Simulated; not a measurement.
Level of theory: DFT PBE, scalar-relativistic, plane waves, PAW. Settings: cutoff 420 eV, Γ-centred meshes spaced at most about 0.3 Å⁻¹, and about 0.25 Å⁻¹ or finer for metals (2π included), Gaussian smearing. No spin polarisation.

Temperature and zero-point effects are left out.

Two relaxed structures of Ga2GeO3:

A. Space group P6/mmm (No. 191), hexagonal, a = 5.571 Å, c = 2.720 Å. Ga has 6 O at 2.11 Å; Ge is surrounded by 2 Ge at 2.72 Å and 12 O at 3.10 Å; O has 4 Ga at 2.11 Å, 6 O at 2.72–2.79 Å and 4 Ge at 3.10 Å.

B. Space group P6/mmm (No. 191), hexagonal, a = 5.506 Å, c = 2.789 Å. Around Ga lie 6 O at 2.11 Å; Ge has 6 O at 2.75 Å and 2 Ge at 2.79 Å; O has 4 Ga at 2.11 Å, 2 Ge at 2.75 Å and 6 O at 2.75–2.79 Å.

**Question.** Which would you expect to be lower, and how large is the difference?

**Answer.** B is lower, by 119 meV/atom. A has space group P6/mmm (No. 191), 12.2 Å³/atom and no gap on its mesh; B has space group P6/mmm (No. 191), 12.2 Å³/atom and no gap. Counting O atoms around Ga and Ge (those within 1.25 times the shortest such distance or 1.15 times the sum of covalent radii; the shortest distance is added where it is long for a bond), A has Ga 6, Ge 12 from 3.1 Å and B has Ga 6, Ge 6 from 2.8 Å. Both come from invented guesses.

Cells relaxed within their symmetry can be saddle points.
